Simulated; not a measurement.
# ZrO2: the cost of one run

Program: an electronic-structure code. Level of theory: DFT PBEsol, scalar-relativistic, plane waves, PAW. These are calculated values, not measurements.

The COD entry's cell or inner coordinates are ideal or old and differ from later refinements, so a difference from it is no clean test against experiment.

7 further runs of the same task are left out: 7 set aside as unsound or not needed.

## (1) Starting point

It takes space group Fm-3m (No. 225, cubic). Conventional cell: a = 5.064 Å, b = 5.064 Å, c = 5.064 Å, α = 90.00°, β = 90.00°, γ = 90.00°. Zr (site symmetry m-3m) has 8 O at 2.19 Å as nearest neighbours. O (site symmetry -43m) is surrounded by 4 Zr at 2.19 Å.

Coordinates:

```cif
data_structure
_symmetry_space_group_name_H-M 'Fm-3m'
_symmetry_Int_Tables_number 225
_cell_length_a 5.0642
_cell_length_b 5.0642
_cell_length_c 5.0642
_cell_angle_alpha 90.000
_cell_angle_beta 90.000
_cell_angle_gamma 90.000
_cell_volume 129.88
loop_
_atom_site_label
_atom_site_type_symbol
_atom_site_symmetry_multiplicity
_atom_site_Wyckoff_symbol
_atom_site_fract_x
_atom_site_fract_y
_atom_site_fract_z
_atom_site_occupancy
Zr1 Zr 4 a 0.00000 0.00000 0.00000 1
O1 O 8 c 0.25000 0.75000 0.75000 1
```

It is the result of an earlier relaxation at this level (volume 10.82 Å³/atom; gap on the mesh: 3.33 eV).

## (2) The scan

The energy is mapped over two normal modes frozen in (zone-centre modes of the cell shown).

The axes are (1) amplitude of mode 4 (245 cm⁻¹), largest displacement: 11 values from −0.251 Å; (2) amplitude of mode 9 (566 cm⁻¹), largest displacement: 11 values from −0.126 Å.

Nothing else is relaxed (the cell and all other modes fixed). Energies count from the relaxed high-symmetry cell. Points are written as (first, second).

The modes come from a phonon run on the reference cell, made beforehand.

Displacement patterns for an amplitude of 1 (Å):

| atom | x1 | y1 | z1 | x2 | y2 | z2 |
| --- | --- | --- | --- | --- | --- | --- |
| Zr1 | -0.351 | 0.000 | 0.000 | 0.000 | 0.000 | 0.000 |
| O2 | 1.000 | 0.000 | 0.000 | 0.000 | 0.000 | 1.000 |
| O3 | 1.000 | 0.000 | 0.000 | 0.000 | 0.000 | -1.000 |

## (3) Grid point (−0.251 Å, −0.101 Å)

input.yaml reads:

```yaml
crystal:
  lattice:
    - [0.0, 2.5321097287, 2.5321097287]
    - [2.5321097287, 0.0, 2.5321097287]
    - [2.5321097287, 2.5321097287, 0.0]
  atoms:
    - { symbol: Zr, position: [-0.0173851999, 0.0173851999, 0.0173851999] }
    - { symbol: O, position: [0.2796590622, 0.1805322364, 0.2203409378] }
    - { symbol: O, position: [0.8194677636, 0.7203409378, 0.6805322364] }
basis:
  ecutwfc: 520.0
kpoints:
  mp_grid: { grid: [8, 8, 8] }
hamiltonian:
  xc: pbesol
  pseudopotentials: { kind: paw, paw: { folder: soft_1 } }
scf:
  occupations: { method: gaussian, width: 0.05 }
output:
  forces: true
  stress: true
  eigenvalues: true
```

Started as:

```
dft run input.yaml --threads 1 --pin off --max-ram 2048MiB --backend cpu --events-out ev --progress --plain --runs-dir out
```

What time and memory should one allow on 1 thread of Arm Neoverse N1, shared host?

About 19 s, with a peak of 0.38 GiB.
